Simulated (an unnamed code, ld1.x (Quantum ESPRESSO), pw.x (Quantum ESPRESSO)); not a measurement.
cadmium (Cd): does the TM potential hold in the solid?

cadmium (Cd), norm-conserving Troullier–Martins (Kleinman–Bylander form), made with ld1.x (Quantum ESPRESSO) 7.5 (PBE, scalar-relativistic). Core [Kr] 4d10, reference 5s1 5p0 (charge +1). Waves: 5s (bound): rc 1.90 bohr; 5p (bound, empty): rc 2.85 bohr. Local part: the p channel. Core correction: Bessel-smoothed model core inside 1.75 bohr.

Crystal test: bcc Cd in pw.x 7.5, no spin, 13³ k-points, Fermi–Dirac smearing 0.01 Ry, cutoffs 50/200 Ry. The reference is all-electron LAPW (unnamed code) with the same functional, mesh and smearing; V0 and B0 come from Birch–Murnaghan fits to the pressures at five volumes. Errors are pseudo minus all-electron; Δ is the rms difference of the E(V) curves that follow from these fits, minima aligned, over ±6 % about the mean V0. Mesh and smearing are coarse, so the numbers serve the comparison and aren't converged zero-temperature values; the lattice is a test structure that the element need not adopt.

```
V (Å³/atom)  P all-electron (GPa)  P pseudo (GPa)
     22.321                  2.01          -10.39
     22.909                  0.82          -10.44
     23.496                 -0.18          -10.43
     24.083                 -1.00          -10.37
     24.671                 -1.68          -10.27
```

All-electron: a0 = 3.603 Å (V0 = 23.38 Å³/atom), B0 = 37.4 GPa.

Pseudopotential: mean pressure error (GPa): -10.37. The pressure does not cross zero within the volumes sampled, so no fit is given. This is a poor potential for the solid. The pseudo pressure rises with volume over part of the range, a mechanical instability.

Task: At the middle volume, how do free energy and pressure move when the wave cutoff is lowered (ecutrho kept at four times it)?

Result:

```json
{"cutoff (Ry)": "22", "shift of F (meV/atom)": "+17.6", "shift of P (GPa)": "-0.33"}
{"cutoff (Ry)": "30", "shift of F (meV/atom)": "+11.7", "shift of P (GPa)": "-0.04"}
{"cutoff (Ry)": "40", "shift of F (meV/atom)": "+2.9", "shift of P (GPa)": "-0.13"}
```

Input at the middle volume:

```
&control
  calculation='scf', prefix='x', pseudo_dir='./', outdir='./tmp', tstress=.true., disk_io='low'
/
&system
  ibrav=0, nat=1, ntyp=1, ecutwfc=50, ecutrho=200, nbnd=8,
  occupations='smearing', smearing='fd', degauss=0.01
/
&electrons
  conv_thr=1e-09, mixing_beta=0.4, electron_maxstep=70
/
ATOMIC_SPECIES
Cd 1.0 Cd.UPF
CELL_PARAMETERS angstrom
  -1.80431066 1.80431066 1.80431066
  1.80431066 -1.80431066 1.80431066
  1.80431066 1.80431066 -1.80431066
ATOMIC_POSITIONS crystal
Cd 0.0000 0.0000 0.0000
K_POINTS automatic
13 13 13 0 0 0
```

```bash
pw.x < Cd.scf.in > Cd.scf.out
```

Lines of the output:

```
Message from routine setup:
     using ibrav=0 with symmetry is DISCOURAGED, use correct ibrav instead
     lattice parameter (alat)  =       5.9057  a.u.
     unit-cell volume          =     158.5589 (a.u.)^3
     number of electrons       =         2.00
     number of Kohn-Sham states=            8
     kinetic-energy cutoff     =      50.0000  Ry
     charge density cutoff     =     200.0000  Ry
     scf convergence threshold =      1.0E-09
     Exchange-correlation= PBE
     number of k points=    84  Fermi-Dirac smearing, width (Ry)=  0.0100
     iteration #  1     ecut=    50.00 Ry     beta= 0.40
     total energy              =     -25.23333142 Ry
     estimated scf accuracy    <       0.01343414 Ry
     iteration #  2     ecut=    50.00 Ry     beta= 0.40
     total energy              =     -25.23232966 Ry
     estimated scf accuracy    <       0.00472236 Ry
     iteration #  3     ecut=    50.00 Ry     beta= 0.40
     total energy              =     -25.23242381 Ry
     estimated scf accuracy    <       0.00000247 Ry
     iteration #  4     ecut=    50.00 Ry     beta= 0.40
     total energy              =     -25.23242454 Ry
     estimated scf accuracy    <       0.00000092 Ry
     iteration #  5     ecut=    50.00 Ry     beta= 0.40
     total energy              =     -25.23242458 Ry
     estimated scf accuracy    <          2.4E-09 Ry
     iteration #  6     ecut=    50.00 Ry     beta= 0.40
     the Fermi energy is     2.6736 ev
!    total energy              =     -25.23242458 Ry
     estimated scf accuracy    <          5.9E-11 Ry
     smearing contrib. (-TS)   =      -0.00175860 Ry
     The total energy is F=E-TS. E is the sum of the following terms:
     one-electron contribution =       1.38188046 Ry
     hartree contribution      =       0.00362204 Ry
     xc contribution           =     -24.48150346 Ry
     ewald contribution        =      -2.13466502 Ry
     convergence has been achieved in   6 iterations
          total   stress  (Ry/bohr**3)                   (kbar)     P=     -104.28
```

The run at the middle volume (84 k-points, 6 iterations) took about 5.4 s on one core of a shared host (Neoverse-V2, 192 threads, 742 GiB, load 56).
